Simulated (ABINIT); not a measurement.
Here is an ABINIT 10.8.3 (patched build) calculation.

File run.abi:

```
# Pseudopotentials
pp_dirpath "./"
pseudos "Hf.LDA_PW-JTH.xml, C.LDA_PW-JTH.xml"

# Structure
acell 3*1.0
rprim
    -2.6393298903     4.7189872477     3.4909604797
     2.6393298903    -4.7189872477     3.4909604797
     2.6393298903     4.7189872477    -3.4909604797
ntypat 2
znucl 72 6
natom 2
typat 1 2
xred
     0.9847118300     0.9847118300     0.0000000000
     0.6794548300     0.1794548300     0.5000000000
chkprim 0
chksymtnons 0
tolsym 1.0e-6

# Plane-wave basis
ecut 19.0
pawecutdg 38.0
pawovlp 30

# k points
kptopt 1
ngkpt 9 9 9
nshiftk 1
shiftk 0.0 0.0 0.0

# Exchange and correlation
ixc 7

# Bands and occupations
nband 12
occopt 3
tsmear 0.00183747

# SCF cycle
nstep 100
tolvrs 1.0e-9

# Output
iomode 3
prtwf 0
prtden 0
prteig 0
prtebands 0
```

Potentials or basis: JTH PAW LDA v2.0.

Command:

```sh
$ abinit run.abi > log 2>&1
```

Problem. Predict the band gap on the k mesh.

Solution. 0.47 eV, indirect (least direct gap 0.95 eV).

Problem. Predict the pressure.

Solution. 55.4 GPa.

Problem. What does it give for the largest force?

Solution. 11.163 eV/Å.

Stress tensor (GPa, compression positive):
```
152.08   0.00   0.00
  0.00 -32.85   0.00
  0.00   0.00  46.83
```

Caveat: the pressure on the cell as given is tens of GPa; spin-orbit coupling is left out, which moves the levels of the heavy elements; an odd mesh through Γ misses points on the zone boundary, where band edges often lie; forces of over 1 eV/Å show positions far from the minimum, so gaps and moduli don't describe the material at rest; the atomic spheres overlap.

Cost: the LDA single point behind this (2 atoms in its input) took 40 s of wall time on one thread of Arm Neoverse V1. The host was shared with other jobs.
